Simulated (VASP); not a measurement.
A run of VASP 6.6.1 is set up as follows.

The input INCAR:

```
PREC = Accurate
ENCUT = 520
EDIFF = 1E-6
ISMEAR = 0
SIGMA = 0.02
LREAL = F
LASPH = T
NELM = 80
ALGO = Normal
ISIF = 2
LWAVE = F
LCHARG = F
LDIPOL = T
IDIPOL = 3
DIPOL = 0.5 0.5 0.500
GGA = PE
IVDW = 12
NBANDS = 11
```

File KPOINTS:

```
regular mesh
0
Gamma
  9 9 1
```

File POSCAR:

```
BAs
1.0
    3.3763265085      0.0000000000      0.0000000000
   -1.6881632543      2.9239845278      0.0000000000
    0.0000000000      0.0000000000     28.0000000000
B As
1 1
Direct
    0.3333333333      0.6666666667      0.5000050884
    0.6666666667      0.3333333333      0.4999949116
```

Potentials or basis: VASP PAW PBE potentials, release 64 (B, As).

Command:

```bash
$ cat potpaw_PBE.64/B/POTCAR potpaw_PBE.64/As/POTCAR > POTCAR
$ mpirun -np 1 vasp_std > vasp.out
```

(1) Predict the dispersion energy per atom.

(2) What does it give for the band gap on the k mesh?

Results:

(1) -0.131 eV.

(2) 0.74 eV, direct.

Run time: the PBE+D3(BJ) single point behind this (2 atoms in its input) needed 55 s of wall time on one MPI rank of AMD EPYC 7R43 (Zen 3). The host was shared with other jobs, which can slow a run.
